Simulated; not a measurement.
The elements of this relaxed trial crystal are hidden behind letters.

```
lattice vectors (Å)
  -4.1210    4.1210    3.1141
   4.1210   -4.1210    3.1141
   4.1210    4.1210   -3.1141
fractional positions
X 0.2543 0.7543 0.5000
X 0.7543 0.2543 0.5000
Z 0.9664 0.9664 0.0000
Q 0.6801 0.1152 0.7875
Q 0.8926 0.6801 0.5649
Q 0.1152 0.3277 0.4351
Q 0.3277 0.8926 0.2125
Q 0.6096 0.6096 0.0000
```

Method: DFT PBE, scalar-relativistic, plane waves, PAW. The final run on the 8-atom cell used 420 eV, a Γ-centred 6×6×6 mesh, 0.02 eV smearing and no spin polarisation.

* Space group: I4 (No. 79)
* Conventional cell: a = 8.242 Å, c = 6.228 Å
* Volume per atom: 26.44 Å³
* Density: 3.35 g/cm³
* Energy over the elements: −0.322 eV/atom
* Gap on the 6×6×6 mesh of the 8-atom cell: 1.54 eV

Energies are uncorrected and count from the elements' standard states at the same level.

Question: X is a p-block element of period 4, Z is a p-block element of period 5 and Q is a p-block element of period 3. Which elements are they?

Answer: X = Ga, Z = Te, Q = S, so the formula is Ga2TeS5. Density times volume gives a mean mass of 3.35 × 26.44/1.6605 = 53.3 u per atom, and this set has 53.4 u. Ga is surrounded by 4 S at 2.32 Å; Te is surrounded by 1 S at 2.22 Å and 4 S at 2.83 Å; S on a site of symmetry 1 has 2 Ga at 2.32 Å and 1 Te at 2.83 Å; 1 more site not described. Other sets within the hints have nearly the same mass, so mass alone doesn't settle it; this one was computed.

Spin–orbit coupling, which can matter for Te, is left out. Kohn–Sham gaps at this level usually fall short of measured ones. The missing spin–orbit coupling can work the other way here. A later test with randomly moved atoms came back to the same energy, though modes that don't fit the test's cell weren't probed. Another cell of the same search, in P3m1, lies 15 meV/atom lower, so this cell isn't the stable form at this level.

Timing: 3 of the runs behind this (PBE cell relaxation; inputs of 8 atoms) took 25 s to 2.5 min of wall time each, on one thread of Intel Xeon Platinum 8488C (Sapphire Rapids). Launch command: `dft run input.yaml --threads 1 --pin off --max-ram 2560MiB --backend cpu --events-out ev --progress --plain --runs-dir out`. The hosts were shared, and the program was a development build.
